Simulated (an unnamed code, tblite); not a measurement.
## A script for SiO₂ (GFN2-xTB)

These are simulated results from tblite 0.8.0, not measurements. The cell was built from a prototype and was relaxed with r2SCAN in plane waves (unnamed code). It may be hypothetical. It is a single sheet, repeated along a and b, with vacuum along c. All runs are without spin polarisation.

In-plane lattice: a = 2.599 Å, b = 2.599 Å, γ = 120.0°; thickness between the outer nuclei 2.14 Å. Si is surrounded by 6 O at 1.84 Å; O is surrounded by 3 Si at 1.84 Å.

tblite solves periodic systems at the zone centre alone, so the script builds a cluster of 4×4×1 conventional cells (48 atoms), which folds in a coarse mesh of k points.

Input script:

```python
import json
from ase import Atoms
from ase.build import make_supercell
from ase.units import Bohr, GPa, Hartree
from tblite.interface import Calculator

atoms = Atoms(['Si', 'O', 'O'],
              cell=[[2.59897032, 0.0, 0.0], [-1.29948516, 2.25077432, 0.0], [0.0, 0.0, 28.12908304]],
              scaled_positions=[[0.333333333, 0.666666667, 0.319953551], [0.666666667, 0.333333333, 0.357992327], [0.666666667, 0.333333333, 0.281914775]],
              pbc=True)
cluster = make_supercell(atoms, [[4, 0, 0], [0, 4, 0], [0, 0, 1]])
calc = Calculator('GFN2-xTB', cluster.numbers, cluster.positions / Bohr, lattice=cluster.cell[:] / Bohr, periodic=cluster.pbc)
calc.set('temperature', 0.02 / Hartree)
calc.set('max-iter', 150)
res = calc.singlepoint()
levels = res.get('orbital-energies') * Hartree
nv = round(res.get('orbital-occupations').sum() / 2)
cells = len(cluster) // len(atoms)
out = {'energy_per_cell': res.get('energy') * Hartree / cells, 'homo': levels[nv - 1], 'lumo': levels[nv],
       'stress': (-res.get('virial') * Hartree / cluster.get_volume() / GPa).tolist(), 'charges': res.get('charges')[:len(atoms)].tolist(), 'electrons': 2 * nv / cells}
json.dump(out, open('results.json', 'w'))
for key, value in out.items():
    print(key, value)
```

Command: `python run.py`.

What it printed:

```
------------------------------------------------------------
  cycle        total energy    energy error   density error
------------------------------------------------------------
      1     -149.2209022000  -1.4945224E+02   7.3294882E-01
      2     -159.2187762829  -9.9978741E+00   8.1516948E-01
      3     -159.6269068692  -4.0813059E-01   7.0527104E-01
      4     -159.0850610416   5.4184583E-01   2.4892624E-01
      5     -159.1762583927  -9.1197351E-02   2.3715133E-01
      6     -159.9242020744  -7.4794368E-01   2.7837627E-02
      7     -159.9355038183  -1.1301744E-02   3.3725164E-03
      8     -159.9355194814  -1.5663122E-05   1.2237010E-03
      9     -159.9355324780  -1.2996572E-05   4.4816526E-04
     10     -159.9355339128  -1.4348508E-06   3.5608089E-04
     11     -159.9355351064  -1.1935958E-06   2.3800975E-04
     12     -159.9355360291  -9.2270776E-07   3.1162866E-05
     13     -159.9355360421  -1.2935544E-08   1.4599789E-05
------------------------------------------------------------

energy_per_cell -272.00422564089877
homo -16.1693777848456
lumo -10.012807396778701
stress [[-5.428590303618668, -7.483279825174791e-05, -1.4376773096788857e-15], [-7.483279825173739e-05, -5.428676697676854, 2.8342811288678136e-15], [-1.3208745015499711e-15, 2.7767864998449554e-15, -2.128866987419221]]
charges [0.8760273608783147, -0.4380136813883764, -0.43801368138841856]
electrons 16.0
```

The cycle table is in hartree for the whole cluster, and the lines after it are in eV (the energy for one cell). The printed stress is in GPa and positive in compression, and the pressure is its mean diagonal, here averaged over the vacuum too.

GFN2-xTB gives a gap of 6.16 eV. On the same cell, plane-wave PBE (unnamed code, 12×12×1 k points and the special points) gives a gap of 3.51 eV and r2SCAN a gap of 4.27 eV; on shared hosts these took about 12 and 29 core-seconds on the 3-atom cell. Semilocal gaps usually lie below measured ones. xTB was fitted to molecules, so gaps, charges and pressures of solids can be far off, and the gap also depends on the size of the cluster.

xTB was fitted mostly to molecules, and a small cluster samples few k points, so gaps, pressures and kinks along a curve can be far from a solid's.
